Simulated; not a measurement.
## What a trial cell of LiTiTe2 relaxes into

All numbers below come from an electronic-structure code, DFT PBE, scalar-relativistic, plane waves, PAW. Cutoff 420 eV, Γ-centred k mesh, Gaussian smearing, no spin polarisation in the final step.

The start puts LiTiTe2 on the MAX phase (211) structure type (P6_3/mmc, No. 194), with Li in place of Al, Ti in place of C, Te in place of Cr, at a guessed volume.

```yaml
crystal:
  lattice:
    - [3.62720, 0.00000, 0.00000]
    - [-1.81360, 3.14125, 0.00000]
    - [0.00000, 0.00000, 16.23362]
  atoms:
    - { symbol: Li, position: [0.33333, 0.66667, 0.75000] }
    - { symbol: Li, position: [0.66667, 0.33333, 0.25000] }
    - { symbol: Ti, position: [0.00000, 0.00000, 0.50000] }
    - { symbol: Ti, position: [0.00000, 0.00000, 0.00000] }
    - { symbol: Te, position: [0.33333, 0.66667, 0.41400] }
    - { symbol: Te, position: [0.66667, 0.33333, 0.91400] }
    - { symbol: Te, position: [0.66667, 0.33333, 0.58600] }
    - { symbol: Te, position: [0.33333, 0.66667, 0.08600] }
```

Cell and atoms relax at zero pressure; the relaxation can't lower the symmetry of the start. After a coarse first stage the cell is made exact in the group found at 0.06 Å.

The zero of energy is the elements' standard structures at the same level; no fitted shifts are applied.

Task: Describe the relaxed structure.

Result: It keeps P6_3/mmc (No. 194). The result has the site pattern of a MAX phase (211) structure. Conventional cell: a = 3.888 Å, c = 14.875 Å. Around Li lie 6 Te at 3.02 Å; Ti has 6 Te at 2.82 Å; Te is coordinated by 3 Ti at 2.82 Å and 3 Li at 3.02 Å.

```
Li Ti Te
1.0
     3.88817    0.00000    0.00000
    -1.94408    3.36725    0.00000
     0.00000    0.00000   14.87481
Li Ti Te
2 2 4
Direct
  0.33333 0.66667 0.75000
  0.66667 0.33333 0.25000
  0.00000 0.00000 0.50000
  0.00000 0.00000 0.00000
  0.33333 0.66667 0.38570
  0.66667 0.33333 0.88570
  0.66667 0.33333 0.61430
  0.33333 0.66667 0.11430
```

Task: What are its volume, energy, density and gap?

Result: The volume per atom is 24.34 Å³, the density is 5.29 g/cm³ and the energy over the elements is -0.75 eV/atom. The gap on the 12×12×4 mesh is 0 eV (a metal).

The final run used a 12×12×4 mesh on its 8-atom cell and 0.10 eV smearing. For metals, differences of a few meV/atom aren't resolved. Spin–orbit coupling is left out. Symmetry constrained the relaxation, so the result can be a saddle point. The steps took roughly 4 core-minutes in all.